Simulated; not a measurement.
Level of theory: DFT PBE, scalar-relativistic, plane waves, PAW. Cutoff 420 eV, Γ-centred meshes of about 0.25 Å⁻¹ or finer for metals and 0.3 Å⁻¹ for insulators (2π included), Gaussian smearing. Collinear spin where magnetic atoms keep a moment.

These are static total energies at zero pressure.

Two forms of Gd₂YN₃ were relaxed alike.

A. (ferromagnetic moments up to 6.9 μB)

```cif
data_structure
_symmetry_space_group_name_H-M 'P-3m1'
_symmetry_Int_Tables_number 164
_cell_length_a 3.5057
_cell_length_b 3.5057
_cell_length_c 8.5914
_cell_angle_alpha 90.000
_cell_angle_beta 90.000
_cell_angle_gamma 120.000
_cell_volume 91.44
loop_
_atom_site_label
_atom_site_type_symbol
_atom_site_symmetry_multiplicity
_atom_site_Wyckoff_symbol
_atom_site_fract_x
_atom_site_fract_y
_atom_site_fract_z
_atom_site_occupancy
Y1 Y 1 a 0.00000 0.00000 0.00000 1
Gd1 Gd 2 d 0.33333 0.66667 0.33189 1
N1 N 2 d 0.66667 0.33333 0.16402 1
N2 N 1 b 0.00000 0.00000 0.50000 1
```

B. (ferromagnetic moments up to 6.9 μB)

```cif
data_structure
_symmetry_space_group_name_H-M 'I4/mmm'
_symmetry_Int_Tables_number 139
_cell_length_a 3.5060
_cell_length_b 3.5060
_cell_length_c 14.8795
_cell_angle_alpha 90.000
_cell_angle_beta 90.000
_cell_angle_gamma 90.000
_cell_volume 182.90
loop_
_atom_site_label
_atom_site_type_symbol
_atom_site_symmetry_multiplicity
_atom_site_Wyckoff_symbol
_atom_site_fract_x
_atom_site_fract_y
_atom_site_fract_z
_atom_site_occupancy
Y1 Y 2 a 0.00000 0.00000 0.00000 1
Gd1 Gd 4 e 0.00000 0.00000 0.33423 1
N1 N 4 e 0.50000 0.50000 0.33490 1
N2 N 2 b 0.50000 0.50000 0.00000 1
```

Problem. Which arrangement of the elements on these sites is preferred, and by what margin?

Solution. They are level within the accuracy (under 1 meV/atom apart). The two share one framework of sites and differ in which element sits where. A has Y and Gd ordered on rock salt sites, space group P-3m1 (No. 164), 15.2 Å³/atom and no gap on its mesh; B has Y and Gd ordered on rock salt sites, space group I4/mmm (No. 139), 15.2 Å³/atom and no gap. Counting N atoms around Gd and Y (those within 1.25 times the shortest such distance or 1.15 times the sum of covalent radii, 1.27 where that leaves under three), A and B both have Gd 6, Y 6. Both come from trial cells of a structure search.

For metals, differences of a few meV/atom aren't resolved. The 4f shell of Gd is treated without a Hubbard U, which places its levels poorly. The magnetic state reached may not be the lowest. Cells relaxed within their symmetry can be saddle points.

Wall times, where recorded: PBE cell relaxation (2 runs, 6 atoms), 5.9 to 9.4 min each on one thread; PBE phonon run, 8.6 min on 3 threads. They ran on Intel Xeon Platinum 8259CL (Skylake/Cascade Lake). Launch command of the longest: `dft run input.yaml --threads 1 --pin off --max-ram 2560MiB --backend cpu --events-out ev --progress --plain --runs-dir out`. Each time covers all that its run computed. The hosts were shared with other jobs. The program was a development build.
